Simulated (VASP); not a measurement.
# CsBr (Fm-3m) in VASP: notebook

The runs below take CsBr through single point, relaxation of cell and atoms, with PBE.

Everything below comes from runs of VASP 6.6.1. Logs are shortened: lines on timing, memory, paths and dates and some standing lists are left out, and cuts for length are marked.

## (1) Starting point

The structure is cubic, space group Fm-3m (No. 225). The conventional cell has a = 7.386 Å, b = 7.386 Å, c = 7.386 Å, α = 90.00°, β = 90.00°, γ = 90.00°. Cs (site symmetry m-3m) has 6 Br at 3.69 Å as nearest neighbours. Around Br (site symmetry m-3m) lie 6 Cs at 3.69 Å.

The cell was built by a generator and needn't be a form met in nature.

## (2) Single point, PBE

Contents of INCAR:

```
PREC = Accurate ; ENCUT = 520
EDIFF = 1E-7 ; ISMEAR = -1
SIGMA = 0.1 ; LREAL = F
LASPH = T ; NELM = 60
ALGO = Fast ; ISIF = 2
LWAVE = F ; LCHARG = F
GGA = PE ; NBANDS = 15
```

Contents of KPOINTS:

```
Automatic mesh
0
Gamma
  5 5 5
```

Contents of POSCAR:

```
CsBr
1.0
    0.0000000000      3.6930496790      3.6930496790
    3.6930496790      0.0000000000      3.6930496790
    3.6930496790      3.6930496790      0.0000000000
Cs Br
1 1
Direct
    0.0000000000      0.0000000000      0.0000000000
    0.5000000000      0.5000000000      0.5000000000
```

Potentials or basis: VASP PAW PBE potentials, release 64 (Cs_sv, Br).

Command:

```
cat potpaw_PBE.64/Cs_sv/POTCAR potpaw_PBE.64/Br/POTCAR > POTCAR
mpirun -np 1 vasp_std > vasp.out
```

OUTCAR:

```text
PREC = Accurate
   ENCUT = 520
   EDIFF = 1E-7
   ISMEAR = -1
   LREAL = F
   LASPH = T
   NELM = 60
   ISIF = 2
   GGA = PE

 ion  position               nearest neighbor table
   1  0.000  0.000  0.000-
   2  0.500  0.500  0.500-

  LATTYP: Found a face centered cubic cell.
 ALAT       =     7.3860993580

  Lattice vectors:

 A1 = (   0.0000000000,   3.6930496790,   3.6930496790)
 A2 = (   3.6930496790,   0.0000000000,   3.6930496790)
 A3 = (   3.6930496790,   3.6930496790,   0.0000000000)

Analysis of symmetry for initial positions (statically):
=====================================================================
 Subroutine PRICEL returns:
 Original cell was already a primitive cell.

 Routine SETGRP: Setting up the symmetry group for a
 face centered cubic supercell.

 Subroutine GETGRP returns: Found 48 space group operations
 (whereof 48 operations were pure point group operations)
 out of a pool of 48 trial point group operations.

The static configuration has the point symmetry O_h .

Analysis of symmetry for dynamics (positions and initial velocities):
=====================================================================
 Subroutine PRICEL returns:
 Original cell was already a primitive cell.

 Routine SETGRP: Setting up the symmetry group for a
 face centered cubic supercell.

 Subroutine GETGRP returns: Found 48 space group operations
 (whereof 48 operations were pure point group operations)
 out of a pool of 48 trial point group operations.

The dynamic configuration has the point symmetry O_h .

 Subroutine INISYM returns: Found 48 space group operations
 (whereof 48 operations are pure point group operations),
 and found     1 'primitive' translations

----------------------------------------------------------------------------------------

                                     Primitive cell

  volume of cell :     100.7362

  direct lattice vectors                    reciprocal lattice vectors
     0.000000000  3.693049679  3.693049679    -0.135389460  0.135389460  0.135389460
     3.693049679  0.000000000  3.693049679     0.135389460 -0.135389460  0.135389460
     3.693049679  3.693049679  0.000000000     0.135389460  0.135389460 -0.135389460

  length of vectors
     5.222760943  5.222760943  5.222760943     0.234501423  0.234501423  0.234501423

  position of ions in fractional coordinates (direct lattice)
     0.000000000  0.000000000  0.000000000
     0.500000000  0.500000000  0.500000000

  ion indices of the primitive-cell ions
   primitive index   ion index
                 1           1
                 2           2

----------------------------------------------------------------------------------------

 KPOINTS: Automatic mesh

Automatic generation of k-mesh.
 Grid dimensions read from file:
 generate k-points for:    5    5    5

 Generating k-lattice:

  Cartesian coordinates                     Fractional coordinates (reciprocal lattice)
    -0.027077892  0.027077892  0.027077892     0.200000000  0.000000000  0.000000000
     0.027077892 -0.027077892  0.027077892     0.000000000  0.200000000  0.000000000
     0.027077892  0.027077892 -0.027077892     0.000000000  0.000000000  0.200000000

  Length of vectors
     0.046900285  0.046900285  0.046900285

  Shift w.r.t. Gamma in fractional coordinates (k-lattice)
     0.000000000  0.000000000  0.000000000

 Subroutine IBZKPT returns following result:
 ===========================================

 Found     10 irreducible k-points:

 Following reciprocal coordinates:
            Coordinates               Weight
  0.000000  0.000000  0.000000      1.000000
  0.200000  0.000000  0.000000      8.000000
  0.400000  0.000000  0.000000      8.000000
  0.200000  0.200000  0.000000      6.000000
  0.400000  0.200000  0.000000     24.000000
 -0.400000  0.200000  0.000000     24.000000
 -0.200000  0.200000  0.000000     12.000000
  0.400000  0.400000  0.000000      6.000000
 -0.400000  0.400000  0.000000     12.000000
 -0.400000  0.400000  0.200000     24.000000
   k-points           NKPTS =     10   k-points in BZ     NKDIM =     10   number of bands    NBANDS=     15
   number of dos      NEDOS =    301   number of ions     NIONS =      2
   total plane-waves  NPLWV =  64000
   dimension x,y,z NGX =    40 NGY =   40 NGZ =   40
   dimension x,y,z NGXF=    80 NGYF=   80 NGZF=   80
   ions per type =               1   1
   NGX,Y,Z   is equivalent  to a cutoff of  12.73, 12.73, 12.73 a.u.
   NGXF,Y,Z  is equivalent  to a cutoff of  25.46, 25.46, 25.46 a.u.
 SYSTEM =  unknown system
   PREC   = accura    normal or accurate (medium, high low for compatibility)
   ISTART =      0    job   : 0-new  1-cont  2-samecut
   ICHARG =      2    charge: 1-file 2-atom 10-const
   ISPIN  =      1    spin polarized calculation?
   LNONCOLLINEAR =      F non collinear calculations
   LSORBIT =      F    spin-orbit coupling
   LASPH  =      T    aspherical Exc in radial PAW
   ENCUT  =  520.0 eV  38.22 Ry    6.18 a.u.   9.71  9.71  9.71*2*pi/ulx,y,z
   NELM   =     60;   NELMIN=  2; NELMDL= -5     # of ELM steps
   EDIFF  = 0.1E-06   stopping-criterion for ELM
   LREAL  =      F    real-space projection
   EDIFFG = 0.1E-05   stopping-criterion for IOM
   NSW    =      0    number of steps for IOM
   IBRION =     -1    ionic relax: 0-MD 1-quasi-New 2-CG
   NFREE  =      0    steps in history (QN), initial steepest desc. (CG)
   ISIF   =      2    stress and relaxation
   ISYM   =      2    0-nonsym 1-usesym 2-fastsym
   POTIM  = 0.5000    time-step for ionic-motion
   TEBEG  =    0.0;   TEEND  =   0.0 temperature during run
   PSTRESS=    0.0 pullay stress
   NELECT =      16.0000    total number of electrons
   NUPDOWN=      -1.0000    fix difference up-down
   EMIN   =  10.00;   EMAX   =-10.00  energy-range for DOS
   EFERMI =   0.00;   METHOD = LEGACY
   ISMEAR =    -1;   SIGMA  =   0.10  broadening in eV -4-tet -1-fermi 0-gaus
   EFERMI_NEDOS =   21; number of points for ismear=-14 and -15
   IALGO  =     68    algorithm
   IMIX   =      4    mixing-type and parameters
     AMIX     =   0.40;   BMIX     =  1.00
     AMIX_MAG =   1.60;   BMIX_MAG =  1.00
  volume/ion in A,a.u.               =      50.37       339.90
  Fermi-wavevector in a.u.,A,eV,Ry     =   0.886584  1.675400 10.694593  0.786030
  Thomas-Fermi vector in A             =   2.007769
   LORBIT       =      0    0 simple, 1 ext, 2 COOP (PROOUT), +10 PAW based schemes
   GGA     = PE    functional components
   LHFCALC =     F    Hartree Fock is set to
   AEXX    =    0.0000 exact exchange contribution
   IVDW    =     0    specifies the selected vdW correction
   LEPSILON=     F    determine dielectric tensor
   LRPA    =     F    only Hartree local field effects (RPA)
 non-spin polarized calculation
 RMM-DIIS sequential band-by-band and
  energy-cutoff  :      520.00
  volume of cell :      100.74
 maximum number of plane-waves:      2737
   NGX = 19   NGY = 19   NGZ = 19

 number of electron      15.9999997 magnetization

 Free energy of the ion-electron system (eV)
  ---------------------------------------------------
  ext. energy  EPLUGINS =         0.00000000
  ---------------------------------------------------
  free energy    TOTEN  =        -6.10491566 eV

  energy without entropy =       -6.10491566  energy(sigma->0) =       -6.10491566

 E-fermi :   0.6910     XC(G=0):  -6.8919

 val. band max:       -1.6960441057   @ k =   0.0000   0.0000   0.0000
 cond. band min:       2.5702427453   @ k =   0.0000   0.0000   0.0000
 fundamental gap:      4.2662868510
 Fermi energy:         0.6910156607

 k-point     1 :       0.0000    0.0000    0.0000
  band No.  band energies     occupation
      1     -21.1386      2.00000
      2     -13.7066      2.00000
      3      -7.9002      2.00000
      4      -7.9002      2.00000
      5      -7.9002      2.00000
      6      -1.6960      2.00000
      7      -1.6960      2.00000
      8      -1.6960      2.00000
      9       2.5702      0.00000
     10       4.7516      0.00000
     11       4.7516      0.00000
     12       4.7516      0.00000
     13       5.4973      0.00000
     14       5.4973      0.00000
     15       8.2495      0.00000

 k-point     2 :       0.2000    0.0000    0.0000
  band No.  band energies     occupation
      1     -21.1329      2.00000
      2     -13.7171      2.00000
      3      -7.9201      2.00000
      4      -7.9029      2.00000
      5      -7.9029      2.00000
      6      -1.9621      2.00000
      7      -1.8127      2.00000
      8      -1.8127      2.00000
      9       3.3341      0.00000
     10       4.6691      0.00000
     11       5.1441      0.00000
     12       5.1441      0.00000
     13       6.0203      0.00000
     14       6.0203      0.00000
     15       9.3208      0.00000

 k-point     3 :       0.4000    0.0000    0.0000
  band No.  band energies     occupation
      1     -21.1236      2.00000
      2     -13.7340      2.00000
      3      -7.9525      2.00000
      4      -7.9072      2.00000
      5      -7.9072      2.00000
      6      -2.3060      2.00000
      7      -1.9874      2.00000
      8      -1.9874      2.00000
      9       4.7580      0.00000
     10       4.9053      0.00000
     11       6.1058      0.00000
     12       6.1058      0.00000
     13       7.2647      0.00000
     14       7.2647      0.00000
     15       8.5490      0.00000
[... 91 lines left out ...]
 k-point     9 :      -0.4000    0.4000    0.0000
  band No.  band energies     occupation
      1     -21.1179      2.00000
      2     -13.7076      2.00000
      3      -8.1281      2.00000
      4      -7.9911      2.00000
      5      -7.9787      2.00000
      6      -1.9120      2.00000
      7      -1.8283      2.00000
      8      -1.8272      2.00000
      9       3.8348      0.00000
     10       5.3979      0.00000
     11       5.8981      0.00000
     12       6.5771      0.00000
     13       6.8107      0.00000
     14       7.1744      0.00000
     15       8.4861      0.00000

 k-point    10 :      -0.4000    0.4000    0.2000
  band No.  band energies     occupation
      1     -21.1188      2.00000
      2     -13.7147      2.00000
      3      -8.0589      2.00000
      4      -8.0448      2.00000
      5      -7.9200      2.00000
      6      -2.0779      2.00000
      7      -1.8996      2.00000
      8      -1.7873      2.00000
      9       4.3132      0.00000
     10       4.9780      0.00000
     11       5.7170      0.00000
     12       6.7363      0.00000
     13       7.1189      0.00000
     14       7.3700      0.00000
     15       8.3015      0.00000

------------------------ aborting loop because EDIFF is reached ----------------------------------------

  FORCE on cell =-STRESS in cart. coord.  units (eV):
  Direction    XX          YY          ZZ          XY          YZ          ZX
  --------------------------------------------------------------------------------------
  -------------------------------------------------------------------------------------
  Total        0.0260717      0.0260717      0.0260717      0.0000000      0.0000000     -0.0000000
  in kB        0.4146630      0.4146630      0.4146630      0.0000000      0.0000000     -0.0000000
  external PRESSURE =       0.4146630 kB  Pullay stress =       0.0000000 kB

 VOLUME and BASIS-vectors are now :
 -----------------------------------------------------------------------------
  energy-cutoff  :      520.00
  volume of cell :      100.74
      direct lattice vectors                 reciprocal lattice vectors
     0.000000000  3.693049679  3.693049679    -0.135389460  0.135389460  0.135389460
     3.693049679  0.000000000  3.693049679     0.135389460 -0.135389460  0.135389460
     3.693049679  3.693049679  0.000000000     0.135389460  0.135389460 -0.135389460

 POSITION                                       TOTAL-FORCE (eV/Angst)
 -----------------------------------------------------------------------------------
      0.00000      0.00000      0.00000         0.000000      0.000000      0.000000
      3.69305      3.69305      3.69305        -0.000000     -0.000000     -0.000000
 -----------------------------------------------------------------------------------
    total drift:                                0.000000     -0.000000      0.000000

  FREE ENERGIE OF THE ION-ELECTRON SYSTEM (eV)
  ---------------------------------------------------
  free  energy   TOTEN  =        -6.1049156592 eV

  energy  without entropy=       -6.1049156589  energy(sigma->0) =       -6.10491566
```

Run time: 14 s. Hardware: 1 thread of AMD EPYC 9R45 (Zen 5), shared host; peak memory 0.2 GiB.

What came out:

- Free energy: -6.1049 eV
- Pressure: 0.0 GPa
- Band gap on the k mesh: 4.27 eV, direct

Levels at points of the mesh, in eV from the valence-band top:
```
           k point  band 6  band 7  band 8  band 9  band 10  band 11
(0.00, 0.00, 0.00)    0.00    0.00    0.00    4.27     6.45     6.45
```

Caveat: spin-orbit coupling is left out, which moves the levels of the heavy elements.

## (3) Relaxation of cell and atoms, PBE

This run uses another cell than the first one, of 44.39 Å³/atom, 0.881 times its volume.

Contents of INCAR:

```
PREC = Accurate
ENCUT = 600
EDIFF = 1E-7
ISMEAR = -1
SIGMA = 0.1
LREAL = F
LASPH = T
NELM = 60
ALGO = Normal
ISIF = 3
LWAVE = F
LCHARG = F
GGA = PE
IBRION = 2
NSW = 60
EDIFFG = -0.01
```

Contents of KPOINTS:

```
regular mesh
0
Gamma
  5 5 5
```

Contents of POSCAR:

```
CsBr
1.0
    0.0000000000      3.5407950000      3.5407950000
    3.5407950000      0.0000000000      3.5407950000
    3.5407950000      3.5407950000      0.0000000000
Cs Br
1 1
Direct
    0.0000000000      0.0000000000      0.0000000000
    0.5000000000      0.5000000000      0.5000000000
```

Potentials or basis: VASP PAW PBE potentials, release 64 (Cs_sv, Br).

Command:

```
cat potpaw_PBE.64/Cs_sv/POTCAR potpaw_PBE.64/Br/POTCAR > POTCAR
mpirun -np 1 vasp_std > vasp.out
```

Wall time 33 s (1 thread of AMD EPYC 9R45 (Zen 5), shared host); peak memory 0.22 GiB.

Results (log left out):

| Item | Value |
| --- | --- |
| Free energy | -6.1044 eV |
| Relaxed volume | 50.66 Å³/atom |
| Relaxed cell | a = 5.233 Å, b = 5.233 Å, c = 5.233 Å, α = 60.00°, β = 60.00°, γ = 60.00° |
| Space group after relaxing (to 0.05 Å) | Fm-3m (No. 225) |
| Energy gained by relaxing | 31.9 meV/atom |
| Ionic steps | 4 |
| Pressure after relaxing | 0.0 GPa |
| Band gap on the k mesh | 4.25 eV, direct |

Step by step:
| step | energy change (eV) | largest force (eV/Å) | pressure (GPa) | volume (Å³) |
| --- | --- | --- | --- | --- |
| 1 | 0.0000 | 0.0000 | 1.89 | 88.78 |
| 2 | -0.0530 | 0.0000 | 0.66 | 95.68 |
| 3 | -0.0628 | 0.0000 | -0.17 | 102.88 |
| 4 | -0.0637 | 0.0000 | -0.02 | 101.31 |

Final structure:
```
Cs Br
1.0
     0.00000    3.70009    3.70009
     3.70009    0.00000    3.70009
     3.70009    3.70009    0.00000
Cs Br
1 1
Direct
  0.00000 0.00000 0.00000
  0.50000 0.50000 0.50000
```

Levels at points of the mesh, in eV from the valence-band top:
```
           k point  band 4  band 5  band 6  band 7  band 8  band 9  band 10  band 11  band 12
(0.00, 0.00, 0.00)   -6.22   -6.22    0.00    0.00    0.00    4.25     6.44     6.44     6.44
```

Caveat: spin-orbit coupling is left out, which moves the levels of the heavy elements. As with any semilocal functional, this PBE gap is likely too small.

## (4) Single point, PBE

Contents of INCAR:

```
PREC = Accurate ; ENCUT = 520
EDIFF = 1E-6 ; ISMEAR = -1
SIGMA = 0.1 ; LREAL = False
LASPH = True ; NELM = 80
ALGO = Normal ; ISIF = 2
LWAVE = False ; LCHARG = False
GGA = PE ; NBANDS = 15
```

Contents of KPOINTS:

```
regular mesh
0
Gamma
  6 6 6
```

Contents of POSCAR:

```
CsBr
1.0
    0.0000000000      3.6930348292      3.6930348292
    3.6930348292      0.0000000000      3.6930348292
    3.6930348292      3.6930348292      0.0000000000
Cs Br
1 1
Direct
    0.0000000000      0.0000000000      0.0000000000
    0.5000000000      0.5000000000      0.5000000000
```

Command:

```
cat potpaw_PBE.64/Cs_sv/POTCAR potpaw_PBE.64/Br/POTCAR > POTCAR
mpirun -np 1 vasp_std > vasp.out
```

It took 15 s on 1 thread of AMD EPYC 9R45 (Zen 5), shared host; peak memory 0.21 GiB.

It converged, with:

* Free energy: -6.1049 eV
* Pressure: 0.0 GPa
* Band gap on the k mesh: 4.27 eV, direct

Levels at points of the mesh, in eV from the valence-band top:
| k point | band 5 | band 6 | band 7 | band 8 | band 9 | band 10 | band 11 | band 12 |
| --- | --- | --- | --- | --- | --- | --- | --- | --- |
| (0.00, 0.00, 0.00) | -6.20 | 0.00 | 0.00 | 0.00 | 4.27 | 6.45 | 6.45 | 6.45 |
| (0.50, 0.00, 0.00) | -6.21 | -0.66 | -0.32 | -0.32 | 6.63 | 6.82 | 8.07 | 8.07 |
| (0.50, 0.50, 0.00) | -6.31 | -0.14 | -0.04 | -0.04 | 5.11 | 6.57 | 8.06 | 8.48 |

Caveat: spin-orbit coupling is left out, which moves the levels of the heavy elements. Expect the measured gap to be larger: semilocal functionals such as PBE lack the derivative discontinuity.

## (5) Relaxation of cell and atoms, PBE

This run uses another cell than the first one, of 44.39 Å³/atom, 0.881 times its volume.

Contents of INCAR:

```
  ALGO = Normal
  EDIFF = 1E-6
  EDIFFG = -0.01
  ENCUT = 600
  GGA = PE
  IBRION = 2
  ISIF = 3
  ISMEAR = -1
  LASPH = T
  LCHARG = F
  LREAL = F
  LWAVE = F
  NELM = 60
  NSW = 60
  PREC = Accurate
  SIGMA = 0.1
```

Contents of KPOINTS:

```
k-points
0
Gamma
  6 6 6
```

Contents of POSCAR:

```
CsBr
1.0
    0.0000000000      3.5407950000      3.5407950000
    3.5407950000      0.0000000000      3.5407950000
    3.5407950000      3.5407950000      0.0000000000
Cs Br
1 1
Direct
    0.0000000000      0.0000000000      0.0000000000
    0.5000000000      0.5000000000      0.5000000000
```

Command:

```
cat potpaw_PBE.64/Cs_sv/POTCAR potpaw_PBE.64/Br/POTCAR > POTCAR
mpirun -np 1 vasp_std > vasp.out
```

Wall time 38 s (1 thread of AMD EPYC 9R45 (Zen 5), shared host); peak memory 0.22 GiB.

The run converged. Its results:

```yaml
Free_energy: -6.1044 eV
Relaxed_volume: 50.72 Å³/atom
Relaxed_cell: a = 5.235 Å, b = 5.235 Å, c = 5.235 Å, α = 60.00°, β = 60.00°, γ = 60.00°
Space_group_after_relaxing_to_0.05_Å: Fm-3m (No. 225)
Energy_gained_by_relaxing: 31.8 meV/atom
Ionic_steps: 4
Pressure_after_relaxing: 0.0 GPa
Band_gap_on_the_k_mesh: 4.25 eV, direct
```

The path:
```tsv
step	energy change (eV)	largest force (eV/Å)	pressure (GPa)	volume (Å³)
1	0.0000	0.0000	1.89	88.78
2	-0.0530	0.0000	0.67	95.68
3	-0.0617	0.0000	-0.24	103.72
4	-0.0637	0.0000	-0.03	101.44
```

Final structure:
```yaml
crystal:
  lattice:
    - [0.00000, 3.70158, 3.70158]
    - [3.70158, 0.00000, 3.70158]
    - [3.70158, 3.70158, 0.00000]
  atoms:
    - { symbol: Cs, position: [0.00000, 0.00000, 0.00000] }
    - { symbol: Br, position: [0.50000, 0.50000, 0.50000] }
```

Levels at points of the mesh, in eV from the valence-band top:
| k point | band 5 | band 6 | band 7 | band 8 | band 9 | band 10 | band 11 | band 12 |
| --- | --- | --- | --- | --- | --- | --- | --- | --- |
| (0.00, 0.00, 0.00) | -6.22 | 0.00 | 0.00 | 0.00 | 4.25 | 6.44 | 6.44 | 6.44 |
| (0.50, 0.00, 0.00) | -6.23 | -0.65 | -0.31 | -0.31 | 6.61 | 6.80 | 8.05 | 8.05 |
| (0.50, 0.50, 0.00) | -6.32 | -0.14 | -0.04 | -0.04 | 5.11 | 6.54 | 8.05 | 8.45 |

Caveat: spin-orbit coupling is left out, which moves the levels of the heavy elements. As with any semilocal functional, this PBE gap is likely too small.

[end of part 1 of 2]
